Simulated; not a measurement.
LiH in the zincblende structure, relaxed with r2SCAN: space group F-43m (No. 216), cubic; a = 4.290 Å in the conventional setting, 9.87 Å³ an atom. Li has 4 H at 1.86 Å; H has 4 Li at 1.86 Å. The cell was then strained (x, y and z are the cube axes), with the atoms relaxed again; stress is positive in compression. The calculation is spin-unpolarised, and the structure need not be a phase that has been made.

- Uniaxial -1.05 % along x, other directions held: r2SCAN's stress changes by +0.39 GPa along the strain and +0.24 GPa across it.
- Isotropic -1.61 % on every length: the pressure changes by +1.43 GPa, and the HSE06 gap (W → L) goes from 5.245 to 5.329 eV.
- Uniaxial strain of -0.5 % along [111], atoms relaxed: the xy stress changes by +0.106 GPa.

**Question.** Estimate C₁₁, C₁₂ and the bulk modulus from the uniaxial step.

**Answer.** With compression positive, C₁₁ ≈ −Δσ∥/ε = (-0.39)/(-0.0105) = 37 GPa and C₁₂ ≈ (-0.24)/(-0.0105) = 23 GPa; B = (C₁₁ + 2C₁₂)/3 = 28 GPa. A one-sided step carries third-order terms: it reads high by some per cent.

**Question.** What bulk modulus does the isotropic step give?

**Answer.** Δ ln V = 3 ln(0.9839) = -0.0487, so B ≈ −ΔP/Δ ln V = 29 GPa, against 28 GPa from C₁₁ and C₁₂; one-sided steps of finite size carry third-order terms.

**Question.** Give the volume deformation potential of that gap and its pressure coefficient.

**Answer.** a_V = ΔE_g/Δ ln V = (+0.084)/(-0.0487) = -1.73 eV; dE_g/dP = −a_V/B = +59 meV/GPa, with HSE06's gap and r2SCAN's modulus.

**Question.** Estimate C₄₄.

**Answer.** A strain ε along [111] has ε_xy = ε/3 = -0.00167, an engineering shear of 2ε/3, so C₄₄ ≈ −Δσ_xy/(2ε/3) = 32 GPa, atoms relaxed.

The meshes of the hybrids are coarse, so their gaps aren't converged to the digits shown.

Timing: 10 timed runs behind this (inputs of 2 atoms) took 0.37 to 9.9 s of wall time each (median 0.95 s), on 2 to 4 threads of AMD EPYC 9R45 (Zen 5), where recorded. Of these: r2SCAN single point (4 runs), 0.58 to 1.4 s each on 2 to 4 threads; r2SCAN relaxation, 0.9 s on 2 threads; HSE06 single point (2 runs), 7.7 to 9.9 s each on 2 to 4 threads. This isn't a like-for-like benchmark. Some hosts were shared, so the times are rough. The program was a development build.
